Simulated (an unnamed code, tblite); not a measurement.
SbP: GFN1-xTB, run from Python

These are simulated results from tblite 0.8.0, not measurements. The cell was built from a prototype and was relaxed with r2SCAN in plane waves (unnamed code). It may be hypothetical. It is a single sheet, repeated along a and b, with vacuum along c. All runs are without spin polarisation.

The sheet's in-plane cell has a = 4.733 Å, b = 3.802 Å (γ = 90.0°), and its outermost atoms lie 2.75 Å apart along the normal. P is surrounded by 1 P at 2.19 Å and 2 Sb at 2.57 Å; Sb is surrounded by 2 P at 2.57 Å and 1 Sb at 2.90 Å.

tblite solves periodic systems at the zone centre alone, so the script builds a cluster of 2×3×1 conventional cells (24 atoms), which folds in a coarse mesh of k points.

Input script:

```python
import json
from ase import Atoms
from ase.build import make_supercell
from ase.units import Bohr, GPa, Hartree
from tblite.interface import Calculator

atoms = Atoms(['P', 'Sb', 'Sb', 'P'],
              cell=[[4.732994, 0.0, 0.0], [0.0, 3.801612, 0.0], [0.0, 0.0, 29.436229]],
              scaled_positions=[[0.04177, 0.0, 0.359385], [0.402732, 0.5, 0.369502], [0.597268, 0.5, 0.275961], [0.95823, 0.0, 0.286079]],
              pbc=True)
cluster = make_supercell(atoms, [[2, 0, 0], [0, 3, 0], [0, 0, 1]])
calc = Calculator('GFN1-xTB', cluster.numbers, cluster.positions / Bohr, lattice=cluster.cell[:] / Bohr, periodic=cluster.pbc)
calc.set('temperature', 0.02 / Hartree)
calc.set('max-iter', 150)
res = calc.singlepoint()
levels = res.get('orbital-energies') * Hartree
nv = round(res.get('orbital-occupations').sum() / 2)
cells = len(cluster) // len(atoms)
out = {'energy_per_cell': res.get('energy') * Hartree / cells, 'homo': levels[nv - 1], 'lumo': levels[nv],
       'stress': (-res.get('virial') * Hartree / cluster.get_volume() / GPa).tolist(), 'charges': res.get('charges')[:len(atoms)].tolist(), 'electrons': 2 * nv / cells}
json.dump(out, open('results.json', 'w'))
for key, value in out.items():
    print(key, value)
```

Command: `python run.py`.

The log:

```
------------------------------------------------------------
  cycle        total energy    energy error   density error
------------------------------------------------------------
      1     -60.78182202623  -6.0768232E+01   4.1500610E-01
      2     -53.53793438002   7.2438876E+00   6.5540199E-01
      3     -62.39979346679  -8.8618591E+00   1.1083537E-01
      4     -62.48336879828  -8.3575331E-02   2.0280717E-02
      5     -62.48707342619  -3.7046279E-03   1.1440792E-03
      6     -62.48696175558   1.1167060E-04   2.0557570E-03
      7     -62.48708294822  -1.2119264E-04   1.8783247E-04
      8     -62.48708325466  -3.0643966E-07   1.1000731E-04
      9     -62.48708364908  -3.9442083E-07   1.0652525E-05
------------------------------------------------------------

energy_per_cell -283.39335911868653
homo -7.696161227304441
lumo -6.298574905077289
stress [[-1.3388859213437438, -1.1825431681901957e-14, 0.03805979709763715], [-1.1781919125130773e-14, -1.263992699628219, 5.351677796228524e-14], [0.03805979709763717, 5.3519343576674336e-14, -1.2796084674617403]]
charges [-0.10527916337842673, 0.10527936913048686, 0.10528062420000397, -0.105277743484609]
electrons 20.0
```

The cycle table is in hartree for the whole cluster, and the lines after it are in eV (the energy for one cell). The printed stress is in GPa and positive in compression, and the pressure is its mean diagonal, here averaged over the vacuum too.

GFN1-xTB gives a gap of 1.40 eV. On the same cell, plane-wave PBE (unnamed code, 6×6×1 k points and the special points) gives a gap of 0.57 eV and r2SCAN a gap of 0.72 eV; on shared hosts these took about 40 and 110 core-seconds on the 4-atom cell. Spin-orbit coupling, left out in all these runs, can cut or reorder the gap by tenths of an eV, up to about 1 eV with Pb or Bi. xTB was fitted to molecules, so gaps, charges and pressures of solids can be far off, and the gap also depends on the size of the cluster.

xTB was fitted mostly to molecules, and a small cluster samples few k points, so gaps, pressures and kinks along a curve can be far from a solid's.

Spin-orbit coupling is left out, which matters wherever the heavy atoms make up the band edges.
